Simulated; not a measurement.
**A trial form of SiS3**

All numbers below come from DFT PBE, scalar-relativistic, plane waves, PAW. Cutoff 420 eV, Gaussian smearing, Γ-centred meshes. Cell and atoms relax first on a coarse mesh and then on a finer one. In between, the cell is made exact in the group found at 0.06 Å. In metals the finer mesh still leaves noise of several meV/atom or more. The steps can't lower the symmetry of their start. No spin polarisation.

The guess for SiS3 was made by a generator: random cell by space group and Wyckoff sites (Pm-3m, No. 221). The dimensions are guesses.

```xyz
4
Lattice="4.5276 0.0000 0.0000 0.0000 4.5276 0.0000 0.0000 0.0000 4.5276" Properties=species:S:1:pos:R:3 pbc="T T T"
Si    2.2638    2.2638    2.2638
S     2.2638    0.0000    0.0000
S     0.0000    2.2638    0.0000
S     0.0000    0.0000    2.2638
```

The zero of energy is the elements' standard structures at the same level; no fitted shifts are applied.

Question: What does it relax into?

Answer: The symmetry stays Pm-3m (No. 221). The volume per atom shrinks by 29.3 %, from 23.2 to 16.4 Å³. The shortest distance goes from 3.20 Å (Si–S and S–S) to 2.85 Å (Si–S and S–S). The energy falls by about 0.34 eV/atom (the start's value is from the coarse mesh). Conventional cell: a = 4.034 Å. Si is surrounded by 12 S at 2.85 Å; S is surrounded by 4 Si at 2.85 Å and 8 S at 2.85 Å.

```cif
data_structure
_symmetry_space_group_name_H-M 'Pm-3m'
_symmetry_Int_Tables_number 221
_cell_length_a 4.0343
_cell_length_b 4.0343
_cell_length_c 4.0343
_cell_angle_alpha 90.000
_cell_angle_beta 90.000
_cell_angle_gamma 90.000
_cell_volume 65.66
loop_
_atom_site_label
_atom_site_type_symbol
_atom_site_symmetry_multiplicity
_atom_site_Wyckoff_symbol
_atom_site_fract_x
_atom_site_fract_y
_atom_site_fract_z
_atom_site_occupancy
Si1 Si 1 b 0.50000 0.50000 0.50000 1
S1 S 3 d 0.50000 0.00000 0.00000 1
```

Question: Give its energy and gap.

Answer: The energy over the elements is +0.96 eV/atom and the gap on the 12×12×12 mesh of the 4-atom cell is 0 eV (a metal).

The separate elements lie lower, so it is unstable against them.

The last run used Gaussian smearing of 0.10 eV. The reference form of S is held partly by dispersion forces, which this level lacks. A structure relaxed within its symmetry needn't be a true minimum. Another cell of SiS3 relaxed alike, in P6_3/mmc, lies 0.76 eV/atom lower, so this cell isn't the stable form at this level.

Wall times, where recorded: PBE single point (4 atoms), 4.1 s; PBE cell relaxation (3 runs, 4 to 8 atoms), 20 s to 2.6 min each. They ran on one thread of Intel Xeon at 2.5 GHz (Skylake/Cascade Lake). Launch command: `dft run input.yaml --threads 1 --pin off --max-ram 2560MiB --backend cpu --events-out ev --progress --plain --runs-dir out`. This isn't a like-for-like benchmark. The hosts were shared, and the program was a development build.
